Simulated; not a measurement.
# Ta (100): what the settings of a slab run do

Aim: change the settings of a slab run of Ta (100), some on purpose to poor values, and see what happens to convergence, surface energy and work function.

Program: an electronic-structure code. Level of theory: DFT PBE, scalar-relativistic, plane waves, PAW. These are calculated values, not measurements.

1 further run of the same task is left out (it didn't finish).

## 1. The structure to begin with

The structure is tetragonal, space group P4/mmm (No. 123). The conventional cell has a = 3.319 Å, b = 3.319 Å, c = 24.957 Å, α = 90.00°, β = 90.00°, γ = 90.00°. Ta (site symmetry 4mm) is surrounded by 4 Ta at 2.87 Å. Ta (site symmetry 4mm) is surrounded by 8 Ta at 2.87 Å. Around Ta (site symmetry 4/mmm) lie 8 Ta at 2.87 Å.

Coordinates:

```cif
data_structure
_symmetry_space_group_name_H-M 'P 1'
_symmetry_Int_Tables_number 1
_cell_length_a 3.3191
_cell_length_b 3.3191
_cell_length_c 24.9572
_cell_angle_alpha 90.000
_cell_angle_beta 90.000
_cell_angle_gamma 90.000
_cell_volume 274.93
loop_
_atom_site_label
_atom_site_type_symbol
_atom_site_fract_x
_atom_site_fract_y
_atom_site_fract_z
_atom_site_occupancy
Ta1 Ta 0.50000 0.50000 0.30051 1
Ta2 Ta 0.00000 0.00000 0.36701 1
Ta3 Ta 0.50000 0.50000 0.43350 1
Ta4 Ta 0.00000 0.00000 0.50000 1
Ta5 Ta 0.50000 0.50000 0.56650 1
Ta6 Ta 0.00000 0.00000 0.63299 1
Ta7 Ta 0.50000 0.50000 0.69949 1
```

It is a (100) slab, 10.0 Å thick as cut, with 15 Å of vacuum; its outer planes are Ta (top) and Ta (bottom), with the atoms at the bulk's places. The base run, made before with the input below, converged in 9 cycles: energy -69521.9989 eV, largest force 1.218 eV/Å, work function 4.02 eV.

The input, input.yaml:

```yaml
crystal:
  lattice:
    - [3.3190540256, 0.0, 0.0]
    - [0.0, 3.3190540256, 0.0]
    - [0.0, 0.0, 24.9571620767]
  atoms:
    - { symbol: Ta, position: [0.5, 0.5, 0.3005149374] }
    - { symbol: Ta, position: [0.0, 0.0, 0.3670099583] }
    - { symbol: Ta, position: [0.5, 0.5, 0.4335049791] }
    - { symbol: Ta, position: [0.0, 0.0, 0.5] }
    - { symbol: Ta, position: [0.5, 0.5, 0.5664950209] }
    - { symbol: Ta, position: [0.0, 0.0, 0.6329900417] }
    - { symbol: Ta, position: [0.5, 0.5, 0.6994850626] }
basis:
  ecutwfc: 420
kpoints:
  mp_grid: { grid: [10, 10, 1] }
hamiltonian:
  xc: pbe
scf:
  occupations: { method: gaussian, width: 0.1 }
output:
  forces: true
  eigenvalues: true
  write_density: true
  write_potential: true
  elf: true
  volumetric_format: npy
efield:
  axis: 3
  dipole_correction: true
  ramp_width: 0.04
```

## 2. Changed: occupations fixed

A dipole layer in the vacuum cancels the field that periodic copies would set up if the slab's two faces differ.

input.yaml: that of step 1 with these lines changed.

```diff
@@ -20,10 +20,8 @@
 scf:
-  occupations: { method: gaussian, width: 0.1 }
+  occupations: { method: fixed }
+  max_iter: 89
 output:
   forces: true
+  stress: true
   eigenvalues: true
-  write_density: true
-  write_potential: true
-  elf: true
-  volumetric_format: npy
 efield:
```

Run with:

```
> dft run input.yaml --threads 2 --pin off --max-ram 5632MiB --backend cpu --events-out ev --progress --plain --runs-dir out
```

Output:

```text
Error: inconsistent input (scf.occupations.method, magnetization): a σ = 0 step fill (method: fixed, or a smearing width below the step floor) cannot realise an odd electron count (91) without a locked total moment — the per-k integer fill puts the same N_el/2 bands in each spin channel; set magnetization.spin_polarized: true with magnetization.spin_locking.lock_magnetization: hard and an odd magnetization.initial_magnetization (the unpaired electron then fills one channel), or use a smearing method with a finite width, such as fermi_dirac
```

Run time: 0.05 s. Hardware: 2 threads of Arm Neoverse V1, shared host; peak memory 0.07 GiB.

The input was turned down before any cycle.

## 3. Try: at most 5 SCF cycles

input.yaml: that of step 2 with these lines changed.

```diff
@@ -20,4 +20,4 @@
 scf:
-  occupations: { method: fixed }
-  max_iter: 89
+  occupations: { method: gaussian, width: 0.1 }
+  max_iter: 5
 output:
```

Run with:

```
> dft run input.yaml --threads 2 --pin off --max-ram 5632MiB --backend cpu --events-out ev --progress --plain --runs-dir out
```

Output:

```text
Warning: RAYON_NUM_THREADS=2 ignored (pool sized by the plan → 2); use --threads N
Engine: dft, aarch64-unknown-linux-gnu
Pseudopotentials: kind: paw
Pseudopotential: Ta, paw, valence charge 13, recommended cutoff 420 eV (normal), Ta.paw
Functional definition: PBE
  parameter kappa = 0.804
  parameter beta = 0.06672455060314922
  exchange = pbe_x(kappa = kappa, mu = beta*pi^2/3)
  correlation = pbe_c(beta = beta)
Crystal: 7 atoms, lattice volume = 274.931 Å³
Basis set: ecut = 420 eV, 5419 PW (Γ), exchange–correlation on 48×48×360 points (8 copies of the dense FFT grid, shifted against one another)
Bands: 55, of which v1, the nominal top of the filled ones, is band 46 counted from 1 (45 counted from 0)
Symmetry: 8 space group operations
k-points: 21 of 100
Non-local potential: Ta, projectors of the file, l = 0: 3, l = 1: 2, l = 2: 2, l = 3: 1
PAW form: soft (Blöchl's): semilocal exchange-correlation on the pseudo side does not see the compensation charge
PAW one-centre angular grid: Ta, 590 points (default); XC on 64 Gauss nodes
Initial density: superposition of atomic densities (neutral atoms: chi_scale 0, normalization atom), corrected by the library's trained network
Initial wavefunctions: pseudopotential atomic-orbital guess
Functional: x = pbe(κ = 0.804, μ = 0.2195149727645171), c = pbe(β = 0.06672455060314922)
SCF iter   1: F=—  HF=-69522.149701 eV  |F-HF|=—  |Δ(HF+E_count)|=         —  Δρ=9.30e-3  dr2=5.95e0  ethr=1.77e-3  p=-0.000 e·Å  D=-4.65e-14 V/Å  ΔV_dip=0.00 eV  dr2_dipole=3.78e-6  V_vac-E_F(+/−)=4.21/4.21 eV  ⟨swp⟩=8.3  Hψ=5424  notcnv=0  defer=1
efield: sawtooth ramp at fractional position 0.9800 (placed from the atoms, in the widest stretch of the axis that holds none; the zero of the levels goes with the place), width 0.0400; the density the first Hamiltonian is built on has a dipole p = -0.000 e·Å; the dipole correction subtracts the counter field D = -4.65e-14 V/Å, which shifts the + side's vacuum level by +0.00 eV against the − side's; the planar-averaged density in the ramp window peaks in size at 7.0e-5 e/Å³
preconditioner: auto → LDOS  [metal: Δε(μ)=0.015 eV  Ē_g=3.571 eV  σ=0.100 eV  W_gap=0.09  n_scr=54 (ndim 8)  ℏωp=13.2 eV  f_vac=0.451  D(μ)=6.41/eV (n_scr^D=44)  β→1.0]
SCF iter   2: F=—  HF=-69522.065973 eV  |F-HF|=—  |Δ(HF+E_count)|=   8.37e-2  Δρ=6.46e-3  dr2=1.66e0  ethr=1.77e-3  p=0.000 e·Å  D=2.23e-4 V/Å  ΔV_dip=-0.01 eV  dr2_dipole=2.35e-5  V_vac-E_F(+/−)=3.91/3.91 eV  ⟨swp⟩=3.1  Hψ=1657  notcnv=0  defer=50
SCF iter   3: F=—  HF=-69522.013750 eV  |F-HF|=—  |Δ(HF+E_count)|=   5.22e-2  Δρ=1.00e-3  dr2=9.48e-3  ethr=1.77e-3  p=0.000 e·Å  D=3.99e-5 V/Å  ΔV_dip=-0.00 eV  dr2_dipole=3.02e-7  V_vac-E_F(+/−)=3.96/3.96 eV  ⟨swp⟩=13.0  Hψ=8400  notcnv=0
SCF iter   4: F=—  HF=-69522.013425 eV  |F-HF|=—  |Δ(HF+E_count)|=   3.25e-4  Δρ=3.26e-4  dr2=8.10e-4  ethr=1.04e-5  p=0.000 e·Å  D=2.33e-5 V/Å  ΔV_dip=-0.00 eV  dr2_dipole=6.73e-8  V_vac-E_F(+/−)=3.99/3.99 eV  ⟨swp⟩=8.3  Hψ=6791  notcnv=0
SCF iter   5: F=—  HF=-69522.013555 eV  |F-HF|=—  |Δ(HF+E_count)|=   1.30e-4  Δρ=1.06e-4  dr2=9.96e-5  ethr=8.90e-7  p=0.000 e·Å  D=9.26e-7 V/Å  ΔV_dip=-0.00 eV  dr2_dipole=4.16e-9  V_vac-E_F(+/−)=4.01/4.01 eV  ⟨swp⟩=5.4  Hψ=5661  notcnv=0
Error: did not converge after 5 iterations: dr2 = 9.96e-5 (threshold 1.00e-7), under the density mixer `msr1`, which `scf.mixing.algorithm: auto` chose by the deck's other keys (type `scf.mixing.algorithm: msr1` to keep it); raise `scf.max_iter`, which need not help a stalled SCF, or adjust the mixing (`scf.mixing`) or, under a smearing, its width (`scf.occupations.width`, in either direction: another width is another result); this SCF holds its density and magnetisation to the symmetry operations that it keeps, and cannot end on a state that breaks one of them: if the state sought breaks one, re-run with `crystal.symmetry.detect: false`, without `crystal.symmetry.time_reversal: true`, on a non-collinear deck whose state breaks time reversal, with `crystal.symmetry.time_reversal: false` beside it (there exact exchange or a DFT+U term alone can polarise the run; a magnetic state wants starting moments), where the deck allows it (that run may end on another state, and need not converge either); this run sums exchange and correlation on more points than the dense box has (`basis.xc_grid`), where a deck that converges on the dense box may not converge: try another level (where the key is left out runs that use forces, runs that use the stress, dielectric runs by a finite field, finite-displacement phonons, runs of phonons.displacement_patterns under a GGA or a meta-GGA, phonons by method: dfpt, dielectric runs by the response, runs on support functions, runs on PAW files under a meta-GGA or a hybrid on one, runs at kind: all_electron or under a hybrid on a GGA, runs under a text's formulas of a gradient, and runs on PAW files that evaluate rPW86 or Becke's exchange or LYP's correlation can take a finer level, which can go by the root key accuracy; a number is taken as typed), or, where it is served, `1`, the dense box, on which forces and the stress change with where the atoms sit on the grid; a lower level also moves a field's Born charges, by the response (dielectric, § Limitations, in the input reference) or by a finite field; under a meta-GGA, try another mixer (`scf.mixing.algorithm: anderson` or `broyden`); mind that the stability of the state on which such a run converges can go unchecked at the default of `scf.lower_state_search`; see `basis.xc_grid`, Limitations — the other mixer that `auto` picks from is left to try (`scf.mixing.algorithm: broyden`); it can need more iterations, either can converge an SCF that the other leaves open, and the two can end on different states; the input reference at `scf.mixing.algorithm` says more, and from which start to try it
```

Wall time 16 s (2 threads of Arm Neoverse V1, shared host); peak memory 0.54 GiB.

The run did not end at a result.

## 4. Changed: k mesh 1×10×1

input.yaml: that of step 3 with these lines changed.

```diff
@@ -16,3 +16,3 @@
 kpoints:
-  mp_grid: { grid: [10, 10, 1] }
+  mp_grid: { grid: [1, 10, 1] }
 hamiltonian:
@@ -21,3 +21,2 @@
   occupations: { method: gaussian, width: 0.1 }
-  max_iter: 5
 output:
```

Run with:

```
> dft run input.yaml --threads 2 --pin off --max-ram 5632MiB --backend cpu --events-out ev --progress --plain --runs-dir out
```

Output (excerpt; [...] marks lines left out):

```text
Warning: crystal.symmetry: narrowed to the stabiliser of the k-point mesh — unitary ops 8 → 4; excluded 4 operations that carry a point of the 1×10×1 mesh (shift [0, 0, 0]) off the mesh (the run samples exactly the mesh kpoints.mp_grid names, as under crystal.symmetry.detect: false, and [...]
Warning: RAYON_NUM_THREADS=2 ignored (pool sized by the plan → 2); use --threads N
[...]
[... 3 set-up lines as earlier in the session ...]
[...]
Crystal: 7 atoms, lattice volume = 274.931 Å³
Basis set: ecut = 420 eV, 5419 PW (Γ), exchange–correlation on 48×48×360 points (8 copies of the dense FFT grid, shifted against one another)
Bands: 55, of which v1, the nominal top of the filled ones, is band 46 counted from 1 (45 counted from 0)
Symmetry: 4 space group operations
k-points: 6 of 10
[...]
SCF converged after 11 iterations
Free energy (F): -69523.880849 eV
[...]
E sigma→0 (E₀):  -69523.831745 eV
Entropy (-TS):   -0.098208 eV (-14.030 meV/atom)
Fermi energy:    6.557798 eV
Dipole field:    D = -0.000000 V/Å  (p = -0.000000 e·Å, saw-weighted, corrected)
Work function:   Φ+ = 4.5759 eV   Φ− = 4.5759 eV
Levels:          The Fermi level and band energies are counted from a zero that moves with the ramp; work functions are not
[...]
--- Forces (eV/Å), atoms counted from 1 ---
  atom   1  Ta     0.00000000     0.00000000     2.29856880
  atom   2  Ta    -0.00000000     0.00000000    -0.97240273
  atom   3  Ta    -0.00000000     0.00000000    -0.75667992
  atom   4  Ta    -0.00000000     0.00000000    -0.00000291
  atom   5  Ta     0.00000000     0.00000000     0.75667965
  atom   6  Ta     0.00000000     0.00000000     0.97240868
  atom   7  Ta    -0.00000000     0.00000000    -2.29857078
[...]
--- Stress (GPa, compression-positive) ---
        3.857414      -0.000000      -0.000000
       -0.000000      -8.988869      -0.000000
       -0.000000      -0.000000      -8.113495
  P = ⅓ Tr σ = -4.4150 GPa (-44.150 kbar)
--- Band table (eV; the first three rows and the last of 6) ---
[...]
```

Run time: 4.9 s. Hardware: 2 threads of Arm Neoverse V1, shared host; peak memory 0.47 GiB.

This gives work function 4.58 eV.

## 5. Try: occupations fermi-dirac 0.3 eV

input.yaml: that of step 4 with these lines changed.

```diff
@@ -16,3 +16,3 @@
 kpoints:
-  mp_grid: { grid: [1, 10, 1] }
+  mp_grid: { grid: [10, 10, 1] }
 hamiltonian:
@@ -20,3 +20,3 @@
 scf:
-  occupations: { method: gaussian, width: 0.1 }
+  occupations: { method: fermi_dirac, width: 0.3 }
 output:
```

Run with:

```
> dft run input.yaml --threads 2 --pin off --max-ram 5632MiB --backend cpu --events-out ev --progress --plain --runs-dir out
```

Output (excerpt; [...] marks lines left out):

```text
[...]
SCF converged after 8 iterations
Free energy (F): -69523.223242 eV
[...]
E sigma→0 (E₀):  -69521.950972 eV
Entropy (-TS):   -2.544539 eV (-363.506 meV/atom)
Fermi energy:    6.694033 eV
Dipole field:    D = 0.000001 V/Å  (p = 0.000001 e·Å, saw-weighted, corrected)
Work function:   Φ+ = 3.9702 eV   Φ− = 3.9703 eV
Levels:          The Fermi level and band energies are counted from a zero that moves with the ramp; work functions are not
[...]
--- Forces (eV/Å), atoms counted from 1 ---
  atom   1  Ta     0.00000000     0.00000000     1.05729628
  atom   2  Ta    -0.00000000     0.00000000    -1.00832276
  atom   3  Ta    -0.00000000     0.00000000    -0.24871484
  atom   4  Ta    -0.00000000     0.00000000    -0.00000001
  atom   5  Ta     0.00000000    -0.00000000     0.24871473
  atom   6  Ta     0.00000000    -0.00000000     1.00832290
  atom   7  Ta    -0.00000000    -0.00000000    -1.05729634
[...]
--- Stress (GPa, compression-positive) ---
       -3.325745      -0.000000       0.000000
       -0.000000      -3.325745      -0.000000
        0.000000      -0.000000      -1.753341
  P = ⅓ Tr σ = -2.8016 GPa (-28.016 kbar)
--- Band table (eV; the first three rows and the last of 21) ---
[...]
```

Run time: 16 s. Hardware: 2 threads of Arm Neoverse V1, shared host; peak memory 0.61 GiB.

Read from this run: work function 3.97 eV.

## 6. Try: k mesh 2×2×1

input.yaml: that of step 5 with these lines changed.

```diff
@@ -16,3 +16,3 @@
 kpoints:
-  mp_grid: { grid: [10, 10, 1] }
+  mp_grid: { grid: [2, 2, 1] }
 hamiltonian:
@@ -20,3 +20,3 @@
 scf:
-  occupations: { method: fermi_dirac, width: 0.3 }
+  occupations: { method: gaussian, width: 0.1 }
 output:
```

Run with:

```
> dft run input.yaml --threads 2 --pin off --max-ram 5632MiB --backend cpu --events-out ev --progress --plain --runs-dir out
```

Output (excerpt; [...] marks lines left out):

```text
Warning: RAYON_NUM_THREADS=2 ignored (pool sized by the plan → 2); use --threads N
[...]
[... 3 set-up lines as earlier in the session ...]
[...]
Crystal: 7 atoms, lattice volume = 274.931 Å³
Basis set: ecut = 420 eV, 5419 PW (Γ), exchange–correlation on 48×48×360 points (8 copies of the dense FFT grid, shifted against one another)
Bands: 55, of which v1, the nominal top of the filled ones, is band 46 counted from 1 (45 counted from 0)
[... 1 set-up line as earlier in the session ...]
k-points: 3 of 4
[...]
SCF iter   1: F=—  HF=-69520.252535 eV  |F-HF|=—  |Δ(HF+E_count)|=         —  Δρ=1.79e-2  dr2=1.22e1  ethr=1.77e-3  p=-0.000 e·Å  D=-4.65e-14 V/Å  ΔV_dip=0.00 eV  dr2_dipole=1.14e-7  V_vac-E_F(+/−)=3.85/3.85 eV  ⟨swp⟩=11.3  Hψ=788  notcnv=0
[...]
Free energy (F): -69519.893782 eV
[...]
E sigma→0 (E₀):  -69519.813728 eV
Entropy (-TS):   -0.160108 eV (-22.873 meV/atom)
Fermi energy:    6.791031 eV
Dipole field:    D = -0.000023 V/Å  (p = -0.000036 e·Å, saw-weighted, corrected)
Work function:   Φ+ = 4.1807 eV   Φ− = 4.1801 eV
Levels:          The Fermi level and band energies are counted from a zero that moves with the ramp; work functions are not
[...]
--- Forces (eV/Å), atoms counted from 1 ---
  atom   1  Ta     0.00000000    -0.00000000     1.55828345
  atom   2  Ta    -0.00000000    -0.00000000    -2.04708760
  atom   3  Ta     0.00000000    -0.00000000     0.11300924
  atom   4  Ta    -0.00000000     0.00000000    -0.00000621
  atom   5  Ta    -0.00000000     0.00000000    -0.11300227
  atom   6  Ta     0.00000000     0.00000000     2.04707627
  atom   7  Ta    -0.00000000    -0.00000000    -1.55826706
[...]
--- Stress (GPa, compression-positive) ---
       -5.589336      -0.000000       0.000000
       -0.000000      -5.589336      -0.000000
        0.000000      -0.000000      -1.341202
  P = ⅓ Tr σ = -4.1733 GPa (-41.733 kbar)
--- Band table (eV) ---
[...]
```

It took 2 s on 2 threads of Arm Neoverse V1, shared host; peak memory 0.5 GiB.

Read from this run: work function 4.18 eV.

## 7. Changed: k mesh 5×5×1

input.yaml: that of step 6 with these lines changed.

```diff
@@ -16,3 +16,3 @@
 kpoints:
-  mp_grid: { grid: [2, 2, 1] }
+  mp_grid: { grid: [5, 5, 1] }
 hamiltonian:
```

Run with:

```
> dft run input.yaml --threads 2 --pin off --max-ram 5632MiB --backend cpu --events-out ev --progress --plain --runs-dir out
```

Output (excerpt; [...] marks lines left out):

```text
Warning: RAYON_NUM_THREADS=2 ignored (pool sized by the plan → 2); use --threads N
[...]
[... 3 set-up lines as earlier in the session ...]
[...]
Crystal: 7 atoms, lattice volume = 274.931 Å³
Basis set: ecut = 420 eV, 5419 PW (Γ), exchange–correlation on 48×48×360 points (8 copies of the dense FFT grid, shifted against one another)
Bands: 55, of which v1, the nominal top of the filled ones, is band 46 counted from 1 (45 counted from 0)
[... 1 set-up line as earlier in the session ...]
k-points: 6 of 25
[...]
SCF iter   1: F=—  HF=-69522.085140 eV  |F-HF|=—  |Δ(HF+E_count)|=         —  Δρ=9.27e-3  dr2=6.20e0  ethr=1.77e-3  p=-0.000 e·Å  D=-4.65e-14 V/Å  ΔV_dip=0.00 eV  dr2_dipole=4.84e-7  V_vac-E_F(+/−)=4.26/4.26 eV  ⟨swp⟩=8.0  Hψ=1507  notcnv=0
[...]
E sigma→0 (E₀):  -69521.922745 eV
Entropy (-TS):   -0.050471 eV (-7.210 meV/atom)
Fermi energy:    6.638437 eV
Dipole field:    D = 0.000001 V/Å  (p = 0.000002 e·Å, saw-weighted, corrected)
Work function:   Φ+ = 4.0265 eV   Φ− = 4.0266 eV
Levels:          The Fermi level and band energies are counted from a zero that moves with the ramp; work functions are not
[...]
--- Forces (eV/Å), atoms counted from 1 ---
  atom   1  Ta     0.00000000    -0.00000000     1.05631819
  atom   2  Ta    -0.00000000    -0.00000000    -0.95579249
  atom   3  Ta    -0.00000000    -0.00000000    -0.27278591
  atom   4  Ta     0.00000000    -0.00000000     0.00000047
  atom   5  Ta     0.00000000     0.00000000     0.27278607
  atom   6  Ta     0.00000000     0.00000000     0.95579007
  atom   7  Ta    -0.00000000     0.00000000    -1.05631729
[...]
--- Stress (GPa, compression-positive) ---
       -4.154421      -0.000000       0.000000
       -0.000000      -4.154421      -0.000000
        0.000000      -0.000000      -1.904681
  P = ⅓ Tr σ = -3.4045 GPa (-34.045 kbar)
--- Band table (eV; the first three rows and the last of 6) ---
[...]
```

It took 4.7 s on 2 threads of Arm Neoverse V1, shared host; peak memory 0.47 GiB.

This gives work function 4.03 eV.

## 8. Changed: dipole ramp at c = 0.649

input.yaml: that of step 7 with these lines changed.

```diff
@@ -16,3 +16,3 @@
 kpoints:
-  mp_grid: { grid: [5, 5, 1] }
+  mp_grid: { grid: [10, 10, 1] }
 hamiltonian:
@@ -21,2 +21,3 @@
   occupations: { method: gaussian, width: 0.1 }
+  max_iter: 81
 output:
@@ -29 +30,2 @@
   ramp_width: 0.04
+  ramp_position: 0.649
```

Run with:

```
> dft run input.yaml --threads 2 --pin off --max-ram 5632MiB --backend cpu --events-out ev --progress --plain --runs-dir out
```

Output:

```text
Warning: RAYON_NUM_THREADS=2 ignored (pool sized by the plan → 2); use --threads N
[... 8 set-up lines as earlier in the session ...]
Crystal: 7 atoms, lattice volume = 274.931 Å³
Basis set: ecut = 420 eV, 5419 PW (Γ), exchange–correlation on 48×48×360 points (8 copies of the dense FFT grid, shifted against one another)
Bands: 55, of which v1, the nominal top of the filled ones, is band 46 counted from 1 (45 counted from 0)
[... 1 set-up line as earlier in the session ...]
k-points: 21 of 100
[... 6 set-up lines as earlier in the session ...]
Error: efield: ion 6 (Ta) at fractional coordinate 0.6995 along the field axis lies inside the sawtooth ramp with 2 of the planes that the density is read on at each end, [0.6379, 0.7001] — the ramp must sit in vacuum (an ion there feels the fictitious reversed slope); set or move the ramp (efield.ramp_position / ramp_width) or move the geometry
```

Run time: 0.21 s. Hardware: 2 threads of Arm Neoverse V1, shared host; peak memory 0.33 GiB.

The input was turned down before any cycle.

(Continued in part 2 of 2.)
